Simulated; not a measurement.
Pressure against volume in Mo5Rh

The structure comes from a proposed guess, relaxed at this level; another structure or a mixture of phases may lie lower.

Computed with DFT PBE, scalar-relativistic, plane waves, PAW. Settings of the last relaxation (12-atom cell): 420 eV, 10×10×2 k points, Gaussian smearing of 0.10 eV, no spin polarisation.

```xyz
12
Lattice="3.1840 0.0000 0.0000 0.0000 3.1840 0.0000 0.0000 0.0000 18.4421" Properties=species:S:1:pos:R:3 pbc="T T T"
Mo    0.0000    1.5920    2.1230
Mo    1.5920    0.0000    3.7278
Mo    1.5920    0.0000   16.3191
Mo    0.0000    1.5920   14.7143
Mo    1.5920    0.0000   13.1783
Mo    0.0000    1.5920   11.5578
Mo    1.5920    0.0000   10.0241
Mo    0.0000    1.5920    5.2637
Mo    1.5920    0.0000    6.8843
Mo    0.0000    1.5920    8.4180
Rh    1.5920    0.0000    0.8349
Rh    0.0000    1.5920   17.6072
```

The cell was set to several volumes, with shape and atoms relaxed at each where symmetry leaves them free. Pressure is positive in compression, and energies count from the lowest row. No row has a gap on its mesh.

| row | V (Å³/atom) | P (GPa) | ΔE (meV/atom) |
| --- | --- | --- | --- |
| 1 | 13.711 | 42.49 | 221.2 |
| 2 | 14.178 | 29.15 | 117.4 |
| 3 | 14.645 | ? | ? |
| 4 | 15.113 | 8.20 | 11.7 |
| 5 | 15.580 | 0.00 | 0.0 |
| 6 | 16.048 | -6.95 | 10.3 |
| 7 | 16.515 | -12.75 | 39.3 |
| 8 | 17.138 | -18.77 | 101.3 |

Task: Find B = −V·ΔP/ΔV from rows 4 and 6 and from rows 1 and 2, and from the two its slope B′ and its value B0 at zero pressure.

Result: Rows 4 and 6 give −(15.113 + 16.048)/2 × (-6.95 − (8.20))/(16.048 − 15.113) = 252.5 GPa at a mean pressure of 0.62 GPa. Rows 1 and 2 give −(13.711 + 14.178)/2 × (29.15 − (42.49))/(14.178 − 13.711) = 398.3 GPa at a mean pressure of 35.82 GPa. So B′ = (398.3 − 252.5)/(35.82 − (0.62)) = 4.14 and B0 = 252.5 − 4.14 × (0.62) = 249.9 GPa. A third-order Birch–Murnaghan fit to all the energies gives B0 = 249.0 GPa and B′ = 4.5.

Task: Estimate the pressure and energy of row 3.

Result: From row 5, V0 = 15.580 × (1 + (0.00)/249.9) = 15.580 Å³/atom. Murnaghan's form P = (B0/B′)·[(V0/V)^B′ − 1] gives (249.9/4.14) × [(15.580/14.645)^4.14 − 1] = 17.63 GPa; the computed pressure is 17.83 GPa, so the estimate is off by -0.20 GPa. The work of compression from row 4, with the mean of the two pressures, gives ΔE = 11.7 + (17.63 + 8.20)/2 × (15.113 − 14.645)/160.2 × 1000 = 49.4 meV/atom (1 eV/Å³ = 160.2 GPa); the computed value is 49.4 meV/atom.

All volumes keep the k mesh of the relaxed cell. A later test with randomly moved atoms came back to the same energy, though modes that don't fit the test's cell weren't probed.

Wall time of the runs with 12 atoms in the input, where recorded: PBE cell relaxation (2 runs), 63 s to 4.7 min each; PBE fixed-volume relaxation (7 runs), 3.3 to 4.8 min each. They ran on one thread of Intel Xeon Platinum 8259CL (Skylake/Cascade Lake). Launch command: `dft run input.yaml --threads 1 --pin off --max-ram 2560MiB --backend cpu --events-out ev --progress --plain --runs-dir out`. Each time covers all that its run computed. The hosts were shared, so the times are rough. The program was a development build.
